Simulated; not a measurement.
GaN:

```
Ga N
1.0
     2.98064    0.00000    0.00000
    -1.49032    2.58131    0.00000
     0.00000    0.00000    2.68337
Ga N
1 1
Direct
  0.66667 0.33333 0.50000
  0.00000 0.00000 0.00000
```

The cell was built by a generator and needn't be a form met in nature.

| Property | Result |
| --- | --- |
| Program | unnamed code |
| Task | single point |
| Functional | PBE |
| Potentials or basis | built-in PAW |
| Cutoff | 420 eV (not typed: the program's choice for these potentials) |
| k mesh | 10 × 10 × 10 |
| Occupations | fermi-dirac, width 0.05 eV |
| Spin | no spin polarisation |

On this cell: pressure 0.0 GPa; largest force under 0.003 eV/Å; band gap on the k mesh none (metal or under the smearing width).

The same run follows on a disturbed copy (atoms moved at random, drawn with an rms of 0.05 Å):

```xyz
2
Lattice="2.9806 0.0000 0.0000 -1.4903 2.5813 0.0000 0.0000 0.0000 2.6834" Properties=species:S:1:pos:R:3 pbc="T T T"
Ga    1.4631    0.8367    1.2778
N    -0.0439   -0.0319    0.0153
```

Q: What does the disturbed cell give?

A: The energy (extrapolated to zero smearing) moves by -1.3 meV/atom; pressure 0.6 GPa; largest force 0.102 eV/Å; band gap on the k mesh none (metal or under the smearing width).

Forces in eV/Å, atoms in the order of the input:
```
Ga  -0.059 -0.028 -0.078
N    0.059  0.028  0.078
```

Stress tensor (GPa, compression positive):
```
 0.73  0.26 -0.28
 0.26  0.47 -0.13
-0.28 -0.13  0.64
```

The energy falls, though the first cell shows no forces: that form is unstable against this distortion, unless noise or another electronic state is at work.

Run times: of two timed runs behind this (PBE single point; inputs of 2 atoms), the shorter needed 1.4 s of wall time and the longer 7 s, on one thread of Intel Xeon at 2.3 GHz. Launch command: `dft run input.yaml --threads 1 --pin off --max-ram 3584MiB --backend cpu --events-out ev --progress --plain --runs-dir out`. The hosts were shared with other jobs. The program was a development build.
